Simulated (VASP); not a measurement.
Crystal: CuF2.

```
Cu F
1.0
     2.59395   -1.59014    0.00000
     2.59395    1.59014    0.00000
    -0.00255    0.00000    3.65801
Cu F
1 2
Direct
  0.00000 0.00000 0.00000
  0.68790 0.68790 0.28890
  0.31210 0.31210 0.71110
```

The cell comes from a database or a generator and needn't be the stable form of this composition.

Base run:

- Program: VASP 6.6.1
- Functional: LDA
- Potentials or basis: VASP PAW LDA potentials, release 64 (Cu, F)
- Cutoff: 520 eV
- k mesh: 7 × 7 × 5
- Occupations: gaussian, width 0.05 eV
- Spin: collinear spin, ferromagnetic start
- Starting moments: [0.6, 0.0, 0.0] μB
- Fixed moment: 4 μB
- Hubbard terms: Cu d U = 7 eV

Its results: pressure 39.9 GPa; net moment 4.00 μB per cell; site moments Cu +1.89; F +0.71 μB; largest force 1.488 eV/Å.

**Question.** The run is repeated on the same cell with these changes: fixed moment from 4 μB to none; further incar settings from ALGO = Fast; EDIFF = 1e-07; NBANDS = 24 to ALGO = Normal; EDIFF = 1e-06; NBANDS = 24. What comes out?

**Answer.** Pressure -8.4 GPa; net moment 1.00 μB per cell; site moments Cu +0.82; F +0.09 μB; largest force 2.191 eV/Å.

Caveats: a cell with one magnetic atom can't hold antiferromagnetic order, which such compounds often take; forces of over 1 eV/Å show positions far from the minimum, so gaps and moduli don't describe the material at rest; the moment is held away from its start (some runs); the pressure on the cell as given is tens of GPa (some runs); the total moment is fixed, so each spin has its own Fermi level (some runs).

Cost: of two timed runs behind this (LDA+U single point; inputs of 3 atoms), the shorter took 3.6 min of wall time and the longer 5.1 min, on one MPI rank of Intel Xeon Platinum 8175M (Skylake/Cascade Lake). Launch command: `mpirun -np 1 vasp_std > vasp.out`. The hosts were shared with other jobs, which can slow a run.
